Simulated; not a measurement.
Level of theory: DFT PBE, scalar-relativistic, plane waves, PAW. All cells share a 420 eV cutoff and Γ-centred k meshes spaced at most about 0.3 Å⁻¹ (2π included). No spin polarisation in the final relaxations.

These are static total energies at zero pressure.

Two relaxed structures of LiCl:

A.

```
CELL_PARAMETERS angstrom
4.98782 0.00000 0.00000
0.00000 4.98782 0.00000
0.00000 0.00000 4.98782
ATOMIC_POSITIONS crystal
Li 0.00000 0.50000 0.00000
Li 0.00000 0.00000 0.50000
Li 0.50000 0.00000 0.00000
Cl 0.50000 0.00000 0.50000
Cl 0.50000 0.50000 0.00000
Cl 0.00000 0.50000 0.50000
```

B.

```
CELL_PARAMETERS angstrom
0.00000 2.75783 2.75783
2.75783 0.00000 2.75783
2.75783 2.75783 0.00000
ATOMIC_POSITIONS crystal
Li 0.00000 0.00000 0.00000
Cl 0.75000 0.75000 0.75000
```

Task: Which form is favoured at zero pressure, and by what margin per atom?

Result: B is lower, by 0.35 eV/atom. A has space group Pm-3m (No. 221), 20.7 Å³/atom and a gap of 2.14 eV on its mesh; B has the zinc blende type, space group F-43m (No. 216), 21.0 Å³/atom and a gap of 5.96 eV. In A, Li has 4 Cl at 2.49 Å; around Cl lie 4 Li at 2.49 Å. In B, around Li lie 4 Cl at 2.39 Å; around Cl lie 4 Li at 2.39 Å. Both come from invented guesses. The part of the Crystallography Open Database at hand lists LiCl in space group No. 225, which no cell shown has.

Kohn–Sham gaps at this level usually fall short of measured ones. Cells relaxed within their symmetry can be saddle points.

Time and hardware: of two of the runs behind this (PBE cell relaxation; inputs of 2 to 6 atoms), the shorter took 5.9 s of wall time and the longer 12 s, on one thread of Arm Neoverse V1 or Intel Xeon Platinum 8488C (Sapphire Rapids). Launch command: `dft run input.yaml --threads 1 --pin off --max-ram 2048MiB --backend cpu --events-out ev --progress --plain --runs-dir out`. The hosts were shared with other jobs. The program was a development build.
